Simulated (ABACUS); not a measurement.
The system is TiP.

```xyz
2
Lattice="0.0000 2.7753 2.7753 2.7753 0.0000 2.7753 2.7753 2.7753 0.0000" Properties=species:S:1:pos:R:3 pbc="T T T"
Ti    2.7753    2.7753    2.7753
P     1.3877    1.3877    1.3877
```

The cell was built by a generator and needn't be a form met in nature.

Base run:

```yaml
Program: ABACUS 3.10.1
Functional: RPBE
Dispersion: D3
Potentials_or_basis: PseudoDojo NC SR 0.4.1 PBE standard
Cutoff: 1143 eV
Density_cutoff: 4572 eV
Basis: plane waves
k_mesh: 8 × 8 × 8
Occupations: fermi-dirac, width 0.05 eV
Spin: no spin polarisation
```

Its results: band gap on the k mesh none (metal or under the smearing width); pressure -2.2 GPa.

**Question.** The run is repeated on the same cell with these changes: dispersion from D3 to D3(BJ)+ABC. What comes out?

**Answer.** Band gap on the k mesh none (metal or under the smearing width); pressure -12.6 GPa.

Caveats: the potentials were made for another functional, which shifts forces and pressure; pairwise dispersion overbinds metals, which lowers pressure and volume.

Of two timed runs behind this (inputs of 2 atoms), the shorter took 16 s of wall time and the longer 17 s, on 4 MPI ranks of Intel Xeon Platinum 8375C (Ice Lake). Among them: RPBE+D3 single point, 16 s. Launch command: `OMP_NUM_THREADS=1 mpirun -np 4 abacus > log`. The hosts were shared with other jobs, which can slow a run.
